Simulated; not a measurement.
**YSc₃O₆: competing structures**

These are results of an electronic-structure code, DFT PBE, scalar-relativistic, plane waves, PAW, not measurements. All cells share a 420 eV cutoff and Γ-centred k meshes spaced at most about 0.3 Å⁻¹ (2π included). No spin polarisation.

The zero of energy is the elements' standard structures at the same level (O₂ as a molecule); no fitted shifts are applied.

All energies are static (0 K, no zero-point motion). Larger cells and other orderings weren't all tried, so the list isn't exhaustive. Kohn–Sham gaps at this level usually fall short of measured ones.

Invented guesses were relaxed alike, and ends that match in structure were merged. ΔE counts from the first row. Coordination counts O atoms around Sc and Y (those within 1.25 times the shortest such distance or 1.15 times the sum of covalent radii; a plus sign parts nearer from farther groups; a slash parts the counts of unlike sites). The ends were matched against large subsets of the Crystallography Open Database and the Materials Project, so a missing match doesn't prove that a structure is unreported.

```csv
#,reached from,type and space group,atoms,Å³/atom,coordination,ΔE (meV/atom),gap on mesh (eV),in databases,checks
1,Y and Sc ordered on corundum sites,R3 (No. 146),10,12.5,"Y 6, Sc 6",0,4.33,no match,no imaginary mode on a 2×2×2 q mesh
2,"a relaxed cell, shaken at random and relaxed again",Cm (No. 8),10,12.0,"Y 3+4, Sc 4+2/6",91,3.45,no match,imaginary modes on a 4×4×1 q mesh (to 74i cm⁻¹)
3,Y/Sc ordered on a cell of Y2O3,P3m1 (No. 156),10,11.9,"Y 3+4, Sc 4+3/7",95,3.38,no match,imaginary modes on a 2×2×1 q mesh (to 42i cm⁻¹)
```

The lowest: Space group R3 (No. 146), trigonal, a = 5.473 Å, c = 14.475 Å. Y is surrounded by 3 O at 2.21 Å, 3 O at 2.38 Å, 4 Sc at 3.14–3.26 Å, 3 O at 3.49 Å, 3 Sc at 3.58 Å, 3 O at 3.65 Å and 7 Sc at 3.90–4.06 Å; Sc on its first site is surrounded by 3 O at 2.08 Å, 3 O at 2.21 Å, 1 Sc at 3.07 Å and 3 Y at 3.26 Å; Sc on its second site has 6 O at 2.11–2.20 Å, 4 Sc at 3.07–3.22 Å, 3 Sc at 3.62 Å, 3 O at 3.65 Å, 3 O at 3.79 Å and 6 Y at 3.90–4.06 Å; Sc on its third site is surrounded by 3 O at 2.06 Å, 3 O at 2.22 Å, 1 Y at 3.14 Å, 3 Sc at 3.22 Å and 3 Y at 3.58 Å; around O on its first site lie 1 Sc at 2.06 Å, 2 Sc at 2.20–2.21 Å and 1 Y at 2.21 Å; 1 more site not described. Its energy over the elements is −3.504 eV/atom. A negative formation energy is needed for stability but isn't enough: competing phases decide. An observed structure of this formula, if there is one, may be missing.

```
Y Sc O
1.0
     2.73643    1.57988    4.82512
    -2.73643    1.57988    4.82512
     0.00000   -3.15975    4.82512
Y Sc O
1 3 6
Direct
  0.36382 0.36382 0.36382
  0.64304 0.64304 0.64304
  0.85490 0.85490 0.85490
  0.14687 0.14687 0.14687
  0.78015 0.44655 0.02313
  0.54929 0.93766 0.25460
  0.93766 0.25460 0.54929
  0.02313 0.78015 0.44655
  0.44655 0.02313 0.78015
  0.25460 0.54929 0.93766
```

The second: Space group Cm (No. 8), monoclinic, a = 6.412 Å, b = 3.287 Å, c = 11.465 Å, β = 95.3°. Y is surrounded by 3 O at 2.16–2.17 Å, 3 O at 2.39–2.46 Å, 1 O at 2.66 Å, 2 Y at 3.29 Å, 6 Sc at 3.36–3.75 Å, 1 O at 3.44 Å and 4 Y at 3.60 Å; Sc on its first site has 6 O at 2.09–2.24 Å; Sc on its second site has 4 O at 2.06–2.11 Å, 2 O at 2.32 Å, 1 O at 2.99 Å, 5 Sc at 3.29–3.37 Å, 1 Y at 3.36 Å, 4 Sc at 3.60 Å, 1 O at 3.74 Å, 2 Y at 3.75 Å and 4 O at 3.88–3.91 Å; O on its first site is surrounded by 3 Sc at 2.06–2.09 Å and 1 Sc at 2.24 Å; 6 more sites not described. Counting O atoms around Sc and Y, the first has Y 6, Sc 6 and the second has Y 3+4, Sc 4+2/6. Cells relaxed within their symmetry can be saddle points. Some structure types and database cells were kept out of the candidates from the start, so a known form may be missing.
